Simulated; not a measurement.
Theory: DFT PBE, scalar-relativistic, plane waves, PAW. Several structures of SiBr were relaxed, and the powder pattern of one of them was computed from 10° to 70° in 2θ (λ = 1.5406 Å; lines under 1 % are left out).

Cu Kα1 powder pattern (kinematic, no thermal factors).
2θ (°) (relative intensity): 17.17 (73), 30.96 (37), 32.18 (94), 34.74 (22), 35.62 (18), 40.78 (100), 47.22 (13), 53.21 (9), 54.62 (12), 55.08 (28), 58.14 (17), 62.85 (8), 64.53 (4), 65.24 (12), 66.78 (19), 67.33 (3)

Question: Which structure gives it?
A.

```
Si Br
1.0
     3.52167    0.00000    0.00000
     0.00000    3.52167    0.00000
     0.00000    0.00000    3.52167
Si Br
1 1
Direct
  0.00000 0.00000 0.00000
  0.50000 0.50000 0.50000
```

B.

```
Si Br
1.0
    -1.75045    3.25137    4.31235
     1.75045   -3.25137    4.31235
     1.75045    3.25137   -4.31235
Si Br
2 2
Direct
  0.81617 0.00000 0.81617
  0.18382 0.00000 0.18382
  0.28541 0.28541 0.00000
  0.71459 0.71459 0.00000
```

C.

```
Si Br
1.0
     3.33210    0.00000    0.00000
    -1.66605    2.88568    0.00000
     0.00000    0.00000   10.32021
Si Br
2 2
Direct
  0.33333 0.66667 0.34336
  0.66667 0.33333 0.84336
  0.33333 0.66667 0.02978
  0.66667 0.33333 0.52978
```

Answer: C. Its strongest line, at 2θ = 40.78°, has d = λ/(2 sin θ) = 2.211 Å and is the (1 0 3) reflection of the conventional P6_3mc cell with a = 3.332 Å, c = 10.320 Å. The others have their strongest lines at 36.0° (A); 28.9° (B).

The cells needn't be stable.
